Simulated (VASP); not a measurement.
# MgO: surface energy

MgO, slab, 16 atoms in the cell. LDA; PAW potentials Mg, O (LDA set).

Crystal: MgO, Fm-3m; Vacuum (Å): 12; k-point spacing in the plane (1/Å): 0.35; Face: (1 0 0); Atomic planes: 8; Free planes on each face: all; Starting cell: bulk cell relaxed first with the same functional.

## Input

INCAR.step1:
```
PREC = Accurate
ENCUT = 600
EDIFF = 1E-7
ISMEAR = 0
SIGMA = 0.05
LREAL = False
LASPH = True
ALGO = Normal
NELM = 120
LWAVE = False
LCHARG = False
GGA = CA
KPAR = 8
```

INCAR.step3, as INCAR.step1 but for:
```
+ LVHAR = True
+ LVACPOTAV = True
+ LDIPOL = True
+ IDIPOL = 3
+ DIPOL = 0.5 0.5 0.5
+ IBRION = 2
+ NSW = 80
+ EDIFFG = -0.005
+ ISIF = 2
```

KPOINTS.step1:
```
Automatic mesh
0
Gamma
  7 7 26
  0 0 0
```

KPOINTS.step2:
```
Automatic mesh
0
Gamma
  7 7 1
  0 0 0
```

POSCAR.step1:
```
MgO
1.0
    2.9298869592      0.0000000000      0.0000000000
    0.0000000000      2.9298869592      0.0000000000
    1.4649434795      1.4649434795      2.0717429369
Mg O
1 1
Direct
    0.0000000000      0.0000000000      0.0000000000
    0.5000000000      0.5000000000      0.0000000000
```

POSCAR.step2:
```
MgO
1.0
    2.9298869592      0.0000000000      0.0000000000
    0.0000000000      2.9298869592      0.0000000000
    0.0000000000      0.0000000000     26.5022005598
Mg O
8 8
Direct
    0.2500000000      0.2500000000      0.2263962944
    0.7500000000      0.7500000000      0.3045687818
    0.2500000000      0.2500000000      0.3827412690
    0.7499999999      0.7499999999      0.4609137564
    0.2499999999      0.2499999999      0.5390862436
    0.7499999999      0.7499999999      0.6172587310
    0.2499999999      0.2499999999      0.6954312182
    0.7499999999      0.7499999999      0.7736037056
    0.7500000000      0.7500000000      0.2263962944
    0.2500000000      0.2500000000      0.3045687818
    0.7500000000      0.7500000000      0.3827412690
    0.2499999999      0.2499999999      0.4609137564
    0.7499999999      0.7499999999      0.5390862436
    0.2499999999      0.2499999999      0.6172587310
    0.7499999999      0.7499999999      0.6954312182
    0.2499999999      0.2499999999      0.7736037056
```

Commands (each step's output is kept before the next begins):
```
cat potpaw_LDA.64/Mg/POTCAR potpaw_LDA.64/O/POTCAR > POTCAR
cp INCAR.step1 INCAR
cp KPOINTS.step1 KPOINTS
cp POSCAR.step1 POSCAR
mpirun -np 8 vasp_std > vasp.out
rm WAVECAR CHG
cp KPOINTS.step2 KPOINTS
cp POSCAR.step2 POSCAR
mpirun -np 8 vasp_std > vasp.out
rm WAVECAR CHG
cp INCAR.step3 INCAR
mpirun -np 8 vasp_std > vasp.out
```

## Result

- Surface energy (J/m²): 1.25
- Surface energy, atoms not relaxed (J/m²): 1.27

Ionisation potential: 5.51 eV on both faces.

Electron affinity: 1.67 eV on both faces.

Spacings from the top against the bulk: +0.3 %, +0.1 %, +0.1 %.

Limits: The face is cut as in the bulk; no reconstruction is tried; band edges are those on the mesh, and even and odd meshes hold different points.

VASP 6.6.1 took 446 s on 8 cores (Intel Xeon Platinum 8259CL @ 2.50GHz (Skylake/Cascade Lake)), a shared host.
